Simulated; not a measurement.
CsI in the rocksalt structure, relaxed with r2SCAN: 5 runs, each a calculation of independent-particle optics. Space group Fm-3m (No. 225), cubic; a = 7.786 Å in the conventional setting, 59.01 Å³ an atom. Cs is surrounded by 6 I at 3.89 Å; I is surrounded by 6 Cs at 3.89 Å. All values are calculated for a non-magnetic cell, which may be hypothetical.

```xyz
2
Lattice="0.0000 3.8932 3.8932 3.8932 0.0000 3.8932 3.8932 3.8932 0.0000" Properties=species:S:1:pos:R:3 pbc="T T T"
Cs    0.0000    0.0000    0.0000
I     3.8932    3.8932    3.8932
```

On meshes this coarse, single peaks can be features of the mesh. No local fields, no excitons; the zone sum runs over the cells of the mesh, and ε∞ includes the bands left out of the spectrum. Up to four peaks are listed, those above 15 % of the tallest and inside the complete range; the four can differ from row to row. Rows marked drawn have settings drawn at random (some not listed).

```
functional  k mesh  broadening (eV)    scissors (eV)  range (eV)  settings  direct gap on the mesh before scissors (eV)  ε∞ xx  ε∞ yy  ε∞ zz  complete up to (eV)  tallest peaks of mean ε₂ (eV)
       PBE   4×4×4              0.1             0.00        0–18    chosen                                         3.92   3.10   3.10   3.10                 18.0           6.05 7.20 8.00 13.85
    r2SCAN   4×4×4              0.1             0.00        0–18    chosen                                         4.48   2.89   2.89   2.89                 18.0           6.50 7.80 8.65 14.65
       PBE   4×4×4              0.1  0.96 (to HSE06)        0–18    chosen                                         3.92   2.87   2.87   2.87                 18.0           7.05 8.15 8.95 14.80
       LDA   4×4×4             0.05             0.60        0–30     drawn                                         3.56   3.07   3.07   3.07                 30.0           6.40 6.80 7.60 14.20
```

Q: Estimate from these rows what the further settings give.
```
functional  k mesh  broadening (eV)  scissors (eV)  range (eV)  settings
    r2SCAN   6×6×6             0.05           0.00        0–10     drawn
```

A:
```json
{"functional": "r2SCAN", "k mesh": "6×6×6", "broadening (eV)": "0.05", "scissors (eV)": "0.00", "range (eV)": "0–10", "settings": "drawn", "direct gap on the mesh before scissors (eV)": "4.48", "ε∞ xx": "2.89", "ε∞ yy": "2.89", "ε∞ zz": "2.89", "complete up to (eV)": "10.0", "tallest peaks of mean ε₂ (eV)": "6.50 7.80 8.20 8.70"}
```

Spin-orbit coupling is left out, which matters wherever the heavy atoms make up the band edges.

Cost: 5 timed runs behind this (inputs of 2 atoms) took 4.7 to 20 s of wall time each (median 6.1 s), on 4 threads of Arm Neoverse V1. Launch command: `dft run input.yaml --threads 4 --pin off --max-ram 3686MiB --backend cpu --events-out ev --progress --plain --runs-dir out`. The hosts were shared with other jobs. The program was a development build.
